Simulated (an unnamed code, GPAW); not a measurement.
MgSe: PBE in single-zeta orbitals, run from Python

These are simulated results from GPAW 26.7.0, not measurements. The cell was built from a prototype and was relaxed with r2SCAN in plane waves (unnamed code). Not every such cell is a known phase. All runs are without spin polarisation.

It is hexagonal, P6_3/mmc (No. 194); a = 4.503 Å, c = 5.598 Å in the conventional setting, 24.58 Å³ an atom. Around Mg lie 5 Se at 2.60–2.80 Å; around Se lie 5 Mg at 2.60–2.80 Å.

The basis is minimal: single zeta, one radial function for each shell that the log's basis lists. It describes the filled bands fairly and the empty ones poorly.

The script, run.py:

```python
import json
from ase import Atoms
from gpaw import GPAW, PW, FermiDirac

atoms = Atoms(['Mg', 'Mg', 'Se', 'Se'],
              cell=[[4.50291326, 0.0, 0.0], [-2.25145663, 3.89963728, 0.0], [0.0, 0.0, 5.59837098]],
              scaled_positions=[[0.333333333, 0.666666667, 0.25], [0.666666667, 0.333333333, 0.75], [0.666666667, 0.333333333, 0.25], [0.333333333, 0.666666667, 0.75]],
              pbc=True)
calc = GPAW(mode='lcao', basis='sz(dzp)', h=0.2, xc='PBE', kpts={'size': (6, 6, 4), 'gamma': True},
            occupations=FermiDirac(0.02), maxiter=100, legacy_gpaw=True, txt='gpaw.txt')
atoms.calc = calc
res = {'energy': atoms.get_potential_energy(force_consistent=True)}
res['electrons'] = calc.get_number_of_electrons()
res['k'] = calc.get_ibz_k_points().tolist()
res['levels'] = [calc.get_eigenvalues(kpt=i).tolist() for i in range(len(res['k']))]
points = [[0.0, 0.0, 0.0], [0.5, 0.0, 0.0], [0.333333, 0.333333, 0.0], [0.0, 0.0, 0.5], [0.5, 0.0, 0.5], [0.333333, 0.333333, 0.5]]
bands = calc.fixed_density(kpts=points, symmetry='off', txt='bands.txt')
res['points'] = [bands.get_eigenvalues(kpt=i).tolist() for i in range(len(points))]
json.dump(res, open('results.json', 'w'))
print('free energy (eV):', round(res['energy'], 5))
```

Command: `python run.py`.

The log gpaw.txt, trimmed of paths, versions and times, then the last line on the terminal. An iter line gives the energy in eV and the logarithms of the changes of orbitals (plane waves alone) and density (c: converged):

```
___ ___ ___ _ _ _
 |   |   |_  | | | |

 | | | | | . | | | |

 |__ |  _|___|_____|  26.7.0
 |___|_|

Input parameters:
  basis: sz(dzp)
  h: 0.2
  kpts: {gamma: True,
         size: (6, 6, 4)}
  maxiter: 100
  mode: lcao
  occupations: {fixmagmom: False,
                name: fermi-dirac,
                width: 0.02}
  xc: PBE

System changes: positions, numbers, cell, pbc, initial_charges, initial_magmoms

Initialize ...

species:
  Mg:
    name:    Magnesium
    Z:       12.0
    valence: 10
    core:    2
    charge:  0.0  # [|e|]
    compensation charges:
      type: gauss
      rc: 0.33  # [Å]
      lmax: 2
    cutoffs:
      filter: 1.86  # [Å]
      core: 0.54  # [Å]
    projectors
    | kind |    occ | energy [eV] | rcut [Å] |

    |------|--------|-------------|----------|

    |   2s |  2.000 |     -79.840 |    1.090 |

    |   3s |  2.000 |      -4.705 |    1.090 |

    |   2p |  6.000 |     -46.613 |    1.085 |

    |   3p |  0.000 |      -1.330 |    1.085 |

    |    d |        |       0.000 |    1.037 |

    LCAO basis set for Mg:
      Name: sz(dzp)
      Number of radial functions: 4
      Number of spherical harmonics: 8
        l=0, rc=2.7969 Bohr: 2s-sz confined orbital
        l=0, rc=9.2344 Bohr: 3s-sz confined orbital
        l=1, rc=3.1406 Bohr: 2p-sz confined orbital
        l=1, rc=12.7188 Bohr: 3p-sz confined orbital
      Number of RI-basis functions 0

  Se:
    name:    Selenium
    Z:       34.0
    valence: 6
    core:    28
    charge:  0.0  # [|e|]
    compensation charges:
      type: gauss
      rc: 0.27  # [Å]
      lmax: 2
    cutoffs:
      filter: 1.77  # [Å]
      core: 2.67  # [Å]
    projectors
    | kind |    occ | energy [eV] | rcut [Å] |

    |------|--------|-------------|----------|

    |   4s |  2.000 |     -17.277 |    0.847 |

    |   4p |  4.000 |      -6.512 |    1.005 |

    |    s |        |       9.935 |    0.847 |

    |    p |        |      20.699 |    1.005 |

    |    d |        |       0.000 |    0.847 |

    LCAO basis set for Se:
      Name: sz(dzp)
      Number of radial functions: 2
      Number of spherical harmonics: 4
        l=0, rc=5.7344 Bohr: 4s-sz confined orbital
        l=1, rc=7.2656 Bohr: 4p-sz confined orbital
      Number of RI-basis functions 0

Reference energy: -143106.354038  # eV

Spin-paired calculation

Convergence criteria:
 Maximum [total energy] change in last 3 cyles: 0.0005 eV / valence electron
 Maximum integral of absolute [dens]ity change: 0.0001 electrons / valence electron
 Maximum integral of absolute [eigenst]ate change: 4e-08 eV^2 / valence electron
 Maximum number of scf [iter]ations: 100
 (Square brackets indicate name in SCF output, whereas a 'c' in
 the SCF output indicates the quantity has converged.)

Symmetries present (total): 4

  ( 1  0  0)  ( 1  0  0)  (-1  0  0)  (-1  0  0)
  ( 0  1  0)  (-1 -1  0)  ( 1  1  0)  ( 0 -1  0)
  ( 0  0  1)  ( 0  0 -1)  ( 0  0  1)  ( 0  0 -1)

144 k-points: 6 x 6 x 4 Monkhorst-Pack grid + [1/12,1/12,1/8]
47 k-points in the irreducible part of the Brillouin zone
       k-points in crystal coordinates                weights
   0:     0.00000000    0.00000000    0.00000000          1/144
   1:     0.00000000    0.00000000    0.25000000          2/144
   2:     0.00000000    0.00000000    0.50000000          1/144
   3:     0.00000000    0.16666667   -0.25000000          2/144
   4:     0.00000000    0.16666667    0.00000000          2/144
   5:     0.00000000    0.16666667    0.25000000          2/144
   6:     0.00000000    0.16666667    0.50000000          2/144
   7:     0.00000000    0.33333333   -0.25000000          2/144
   8:     0.00000000    0.33333333    0.00000000          2/144
   9:     0.00000000    0.33333333    0.25000000          2/144
          ...
  46:     0.50000000    0.50000000    0.50000000          2/144

Wave functions: LCAO
  Diagonalizer: Serial LAPACK
  Atomic Correction: dense with blas
  Data-type: complex

Occupation numbers: Fermi-Dirac:
  width: 0.0200  # eV

Eigensolver
   LCAO using direct dense diagonalizer

Densities:
  Coarse grid: 20*20*28 grid
  Fine grid: 40*40*56 grid
  Total Charge: 0.000000

Density mixing:
  Method: separate
  Backend: msr1
  Linear mixing parameter: 0.05
  old densities: 10
  Width of damping distribution: 1.1
  Damping of long wavelength oscillations: 20

Hamiltonian:
  XC and Coulomb potentials evaluated on a 40*40*56 grid
  Using the PBE Exchange-Correlation functional
  Interpolation: tri-quintic (5. degree polynomial)
  Poisson solver: FastPoissonSolver using
    Stencil: 8*3+1=25 point O(h^6) finite-difference Laplacian
    FFT axes: [np.int64(0), np.int64(1), np.int64(2)]
    FST axes: []

XC parameters: PBE with 2 nearest neighbor stencil

Total number of cores used: 1

Number of atoms: 4
Number of atomic orbitals: 24
Number of bands in calculation: 24
Number of valence electrons: 32
Bands to converge: occupied
Positions:
   0 Mg    -0.000000    2.599758    1.399593    ( 0.0000,  0.0000,  0.0000)
   1 Mg     2.251457    1.299879    4.198778    ( 0.0000,  0.0000,  0.0000)
   2 Se     2.251457    1.299879    1.399593    ( 0.0000,  0.0000,  0.0000)
   3 Se    -0.000000    2.599758    4.198778    ( 0.0000,  0.0000,  0.0000)

Unit cell:
           periodic     x           y           z      points  spacing
  1. axis:    yes    4.502913    0.000000    0.000000    20     0.1950
  2. axis:    yes   -2.251457    3.899637    0.000000    20     0.1950
  3. axis:    yes    0.000000    0.000000    5.598371    28     0.1999

  Lengths:   4.502913   4.502913   5.598371
  Angles:   90.000000  90.000000 120.000000

Effective grid spacing dv^(1/3) = 0.2063

iter:   1   -13.362175        c
iter:   2   -13.308744        c -1.25
iter:   3   -13.061395        c -1.29
iter:   4   -13.061757        c -2.05
iter:   5   -13.061864c       c -2.34
iter:   6   -13.061854c       c -3.58
iter:   7   -13.061851c       c -4.43c

Converged after 7 iterations.

Energy contributions relative to reference atoms: (reference = -143106.354038)

Kinetic:        +39.457137
Potential:      -34.440299
External:        +0.000000
XC:             -18.238926
Entropy (-ST):   -0.000000
Local:           +0.160237
SIC:             +0.000000
--------------------------
Free energy:    -13.061851
Extrapolated:   -13.061851

Showing only first 2 kpts
 Kpt  Band  Eigenvalues  Occupancy
  0    14      2.75044    2.00000
  0    15      3.54963    2.00000
  0    16      5.48936    0.00000
  0    17      5.71933    0.00000

  1    14      2.56650    2.00000
  1    15      2.56788    2.00000
  1    16      6.21033    0.00000
  1    17      6.83540    0.00000

Fermi level: 4.13193

Gap: 1.940 eV
Transition (v -> c):
  (s=0, k=0, n=15, [0.00, 0.00, 0.00]) -> (s=0, k=0, n=16, [0.00, 0.00, 0.00])
No difference between direct/indirect transitions

free energy (eV): -13.06185
```

The gap in the log is over the mesh alone; results.json adds the listed points. PBE in single-zeta orbitals gives a gap of 1.94 eV. On the same cell, plane-wave PBE (unnamed code, 6×6×6 k points and the special points) gives a gap of 2.04 eV and r2SCAN a gap of 2.68 eV; on shared hosts these took about 5.8 and 15 core-seconds on the 4-atom cell. Semilocal gaps usually lie below measured ones.

Spin-orbit coupling is left out.
